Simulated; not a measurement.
An input:

```yaml
crystal:
  lattice:
    - [0.0, 1.9262211649, 1.9262211649]
    - [1.9262211649, 0.0, 1.9262211649]
    - [1.9262211649, 1.9262211649, 0.0]
  atoms:
    - { symbol: Mo, position: [0.0, 0.0, 0.0] }
hamiltonian:
  xc: pbesol
  pseudopotentials:
    kind: paw
    paw:
      Mo: "pseudopotentials/Mo.paw"
basis:
  ecutwfc: 420
  fft_grid_basis: typed
kpoints:
  mp_grid: { grid: [15, 15, 15], shift: [0, 0, 0] }
magnetization:
  spin_polarized: false
scf:
  occupations: { method: fermi_dirac, width: 0.1 }
  lower_state_search: "off"
output:
  stress: true
```

Output

```
Warning: the record states the generating functional pbe (its physics header spells it `PBE`), which answers neither for hamiltonian.xc's functional nor for the pbesol family's — results may be inconsistent (PPs are generated against a specific XC)
Engine: dft, aarch64-unknown-linux-gnu
Pseudopotentials: kind: paw
Pseudopotential: Mo, paw, valence charge 14, recommended cutoff 420 eV (normal) 
Functional definition: PBEsol
  exchange = pbesol_x
  correlation = pbesol_c
Crystal: 1 atoms, lattice volume = 14.294 Å³
Basis set: ecut = 420 eV, 283 PW (Γ)
Bands: 11, of which v1, the nominal top of the filled ones, is band 7 counted from 1 (6 counted from 0)
Symmetry: 48 space group operations
Space group: Fm-3m (ITA 225), of the structure as read, at distance tolerance 2.4e-5 Å
k-points: 120 of 3375
Non-local potential: Mo, projectors of the file, l = 0: 3, l = 1: 2, l = 2: 2, l = 3: 1
PAW form: soft (Blöchl's): semilocal exchange-correlation on the pseudo side does not see the compensation charge
PAW frozen core: Mo, regenerated for the run's functional, and the local potential with it (the file was generated under x = pbe(κ = 0.804, μ = 0.2195149727645171), c = pbe(β = 0.06672455060314922))
PAW one-centre angular grid: Mo, 590 points (default); XC on 64 Gauss nodes
Initial density: superposition of atomic densities (neutral atoms: chi_scale 0, normalization atom), corrected by the library's trained network
Initial wavefunctions: pseudopotential atomic-orbital guess
Functional: x = pbesol(κ = 0.804, μ = 0.12345679012345678), c = pbesol(β = 0.046)
SCF iter   1: F=—  HF=-4896.959186 eV  |F-HF|=—  |Δ(HF+E_count)|=         —  Δρ=3.86e-3  dr2=8.72e-4  ethr=1.77e-3  ⟨swp⟩=5.0  Hψ=7771  notcnv=0
SCF iter   2: F=—  HF=-4896.959160 eV  |F-HF|=—  |Δ(HF+E_count)|=   2.62e-5  Δρ=1.89e-3  dr2=1.81e-4  ethr=6.23e-6  ⟨swp⟩=1.9  Hψ=2595  notcnv=0
SCF iter   3: F=—  HF=-4896.959196 eV  |F-HF|=—  |Δ(HF+E_count)|=   3.61e-5  Δρ=1.70e-4  dr2=1.92e-6  ethr=1.29e-6  ⟨swp⟩=1.7  Hψ=1485  notcnv=0
SCF iter   4: F=—  HF=-4896.959195 eV  |F-HF|=—  |Δ(HF+E_count)|=   2.61e-7  Δρ=5.08e-5  dr2=2.95e-7  ethr=1.37e-8  ⟨swp⟩=2.0  Hψ=2116  notcnv=0
iter 5 did not close the SCF: its close was put off for the readings that it lacked (scf_convergence_deferred on its scf_iter line)
SCF iter   5: F=-4896.959195 eV  HF=-4896.959195 eV  |F-HF|=2.85e-9  |Δ(HF+E_count)|=   8.16e-8  Δρ=7.82e-6  dr2=5.67e-9  ethr=2.11e-9  ⟨swp⟩=3.0  Hψ=2163  notcnv=0
SCF iter   6: F=-4896.959195 eV  HF=-4896.959195 eV  |F-HF|=1.82e-12  |Δ(HF+E_count)|=   1.39e-9  Δρ=3.10e-7  dr2=8.01e-12  ethr=4.05e-11  ⟨swp⟩=1.6  Hψ=4030  notcnv=0
SCF 1 converged in 6 iterations: F = -4896.959195 eV  dr2 = 8.01e-12
SCF converged after 6 iterations
Free energy (F): -4896.959195 eV
Harris-Foulkes:  -4896.959195 eV  (|F-HF|=1.82e-12)
Internal energy: -4896.919729 eV  (E = F + TS)
E sigma→0 (E₀):  -4896.939462 eV
Entropy (-TS):   -0.039466 eV (-39.466 meV/atom)
Fermi energy:    22.791036 eV
--- Per-component energies (eV) ---
  E_band       = -23.835935
  E_kinetic    = 446.017621
  E_local      = -723.366711  (includes V_loc(G=0)·N_el)
  E_nonlocal   = 146.029739
  E_hartree    = 242.026446
  E_xc         = -183.854473
  E_vxc        = -230.409978  (∫ρ·V_xc dr)
  E_paw        = -3144.528109  (= ΣΔE_a)
  E_vpaw       = -146.159476  (= ΣTr[D̂ρ^β])
  E_aug_tail   = 0.000039  (compensation charges beyond the density's cutoff)
  E_ewald      = -1679.453581
  E_core_change = 0.209299  (= ΣΔE_core)
  E_smearing   = -0.039466  (= −TS)
  E_closure    = 0.000000  (closes the sum)
  Σ components = -4896.959195   (vs F -4896.959195, Δ=0.00e0)
--- Stress (GPa, compression-positive) ---
       25.707349      -0.000000       0.000000
       -0.000000      25.707349       0.000000
       -0.000000       0.000000      25.707349
  P = ⅓ Tr σ = 25.7073 GPa (257.073 kbar)
```

Timing: the PBEsol equation of state behind this took 0.58 s on 2 threads (processor not recorded). The program was a development build.
